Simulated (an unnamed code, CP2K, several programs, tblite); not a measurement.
Energy against volume for rutile SiTe2, at fixed shape and fractional coordinates, computed by several methods (PBE and r2SCAN, where shown, with plane waves in the unnamed code); the cell shown is that of r2SCAN. With free coordinates or axes held, a curve is too stiff, and on another method's shape its minimum isn't the method's own volume. It is tetragonal, P4_2/mnm (No. 136); conventional cell a = 6.444 Å, c = 4.057 Å, 28.08 Å³ an atom. Around Si lie 6 Te at 2.72–2.75 Å; around Te lie 3 Si at 2.72–2.75 Å. All values are calculated for a non-magnetic cell, which may be hypothetical. Energies count from each curve's lowest point; fits are third-order Birch-Murnaghan.

```xyz
6
Lattice="6.4441 0.0000 0.0000 0.0000 6.4441 0.0000 0.0000 0.0000 4.0565" Properties=species:S:1:pos:R:3 pbc="T T T"
Si    0.0000    0.0000    0.0000
Si    3.2220    3.2220    2.0283
Te    1.9416    1.9416    0.0000
Te    1.2805    5.1636    2.0283
Te    5.1636    1.2805    2.0283
Te    4.5025    4.5025    0.0000
```

PBE/SZV (CP2K), on the shape of the cell shown:

| V (Å³/atom) | E (meV/atom) |
| --- | --- |
| 24.706 | 561.23 |
| 26.391 | 326.40 |
| 28.075 | 166.27 |
| 29.760 | 62.09 |
| 31.445 | 0.00 |

The lowest point is an end point, so the minimum isn't bracketed.

PBE, on the shape of its own relaxed cell:
```
V (Å³/atom)  E (meV/atom)
     26.700         18.18
     27.552          4.29
     28.404          0.00
     29.256          3.79
     30.108         14.39
```
V₀ = 28.41 Å³ an atom and B₀ = 51 GPa.

GFN1-xTB (tblite), on the shape of the cell shown, as a cluster of 48 atoms at the zone centre:
```tsv
V (Å³/atom)	E (meV/atom)
24.706	1.42
26.391	0.00
28.075	55.99
29.760	153.12
31.445	279.64
```
V₀ = 25.56 Å³ an atom and B₀ = 97 GPa.

light PBE (260 eV, its own mesh), on the shape of the cell shown:
```tsv
V (Å³/atom)	E (meV/atom)
25.829	87.19
26.952	47.28
28.075	29.80
29.199	0.00
30.322	14.36
31.445	17.75
```
The points scatter about a smooth fit, as a low cutoff and a light mesh can make them, so no fit is quoted.

r2SCAN, on the shape of its own relaxed cell:
```
V (Å³/atom)  E (meV/atom)
     26.391         19.38
     27.233          4.56
     28.075          0.00
     28.918          4.10
     29.760         15.53
```
V₀ = 28.07 Å³ an atom and B₀ = 55 GPa.

Wall times, where recorded: PBE single point in the unnamed code (11 runs, 6 atoms), 0.87 to 5.3 s each on 2 threads; r2SCAN single point in the unnamed code (5 runs, 6 atoms), 11 to 13 s each on 2 threads. They ran on Arm Neoverse V1. The times give a sense of scale, and aren't a controlled comparison. The hosts were shared with other jobs. The unnamed code was a development build.
